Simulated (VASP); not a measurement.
# GaAs: RPA energy, by functional

GaAs, F-43m (no. 216), 2 atoms in the cell.

| Functional | RPA correlation energy, extrapolated (eV) | RPA correlation energy without the interpolated long-wave part (eV) | Correlation energy at the largest cutoff (eV) | Total energy with exact exchange and no correlation (eV) | Total energy in the RPA (eV) | Time (s) |
|---|---|---|---|---|---|---|
| PBE | -18.293 | -17.772 | -16.992 | -13.124 | -31.417 | 72 |
| PBEsol | -18.351 | -17.826 | -17.048 | -13.074 | -31.425 | 92 |
| r2SCAN | -17.529 | -17.032 | -16.273 | -13.369 | -30.899 | 95 |
| HSE06 | -16.890 | -16.419 | -15.653 | -13.596 | -30.486 | 118 |
| PBE0 | -16.559 | -16.105 | -15.330 | -13.583 | -30.142 | 92 |
| HF | -12.976 | -12.654 | -11.913 | -14.089 | -27.065 | 92 |

Limits: the cutoff lies under the usual one of these potentials, so the numbers hold a basis-set error; the cell's absolute correlation energy isn't converged; only differences at like settings carry meaning.

## Input of the first row

INCAR.step1:
```
ISMEAR = 0
SIGMA = 0.05
EDIFF = 1E-8
PREC = Accurate
LASPH = T
LREAL = F
LCHARG = F
ENCUT = 400
GGA = PE
LWAVE = T
ALGO = Normal
```

INCAR.step2:
```
ISMEAR = 0
SIGMA = 0.05
EDIFF = 1E-8
PREC = Accurate
LASPH = T
LREAL = F
LCHARG = F
ENCUT = 400
GGA = PE
ALGO = Eigenval
NELM = 1
LWAVE = F
PRECFOCK = Fast
LHFCALC = T
AEXX = 1.0
ALDAC = 0.0
AGGAC = 0.0
HFRCUT = -1
```

INCAR.step3:
```
ISMEAR = 0
SIGMA = 0.05
EDIFF = 1E-8
PREC = Accurate
LASPH = T
LREAL = F
LCHARG = F
ENCUT = 400
GGA = PE
ALGO = Exact
NELM = 1
NBANDS = 869
LWAVE = T
```

INCAR.step4:
```
ISMEAR = 0
SIGMA = 0.05
EDIFF = 1E-8
PREC = Accurate
LASPH = T
LREAL = F
LCHARG = F
ENCUT = 400
GGA = PE
ALGO = ACFDT
NOMEGA = 12
NBANDS = 872
LWAVE = F
PRECFOCK = Fast
ESF_SPLINES = T
```

KPOINTS:
```
k-points
0
Gamma
  2 2 2
```

POSCAR:
```
GaAs
1.0
    0.0000000000      2.8268500000      2.8268500000
    2.8268500000      0.0000000000      2.8268500000
    2.8268500000      2.8268500000      0.0000000000
As Ga
1 1
Direct
    0.7500000000      0.7500000000      0.7500000000
    0.0000000000      0.0000000000      0.0000000000
```

Commands (each step's output is kept before the next begins):
```
cat potpaw_PBE.64/As_GW/POTCAR potpaw_PBE.64/Ga_d_GW/POTCAR > POTCAR
cp INCAR.step1 INCAR
mpirun -np 4 vasp_std > vasp.out
cp INCAR.step2 INCAR
mpirun -np 4 vasp_std > vasp.out
cp INCAR.step3 INCAR
mpirun -np 4 vasp_std > vasp.out
cp INCAR.step4 INCAR
mpirun -np 4 vasp_std > vasp.out
```

Changes of row 3 against the first:
```
(steps 1 and 3)
- GGA = PE
+ METAGGA = R2SCAN
+ LMIXTAU = True
```

VASP 6.6.1 took 72 s on 4 cores (Intel Xeon Platinum 8259CL @ 2.50GHz (Skylake/Cascade Lake)), a shared host.
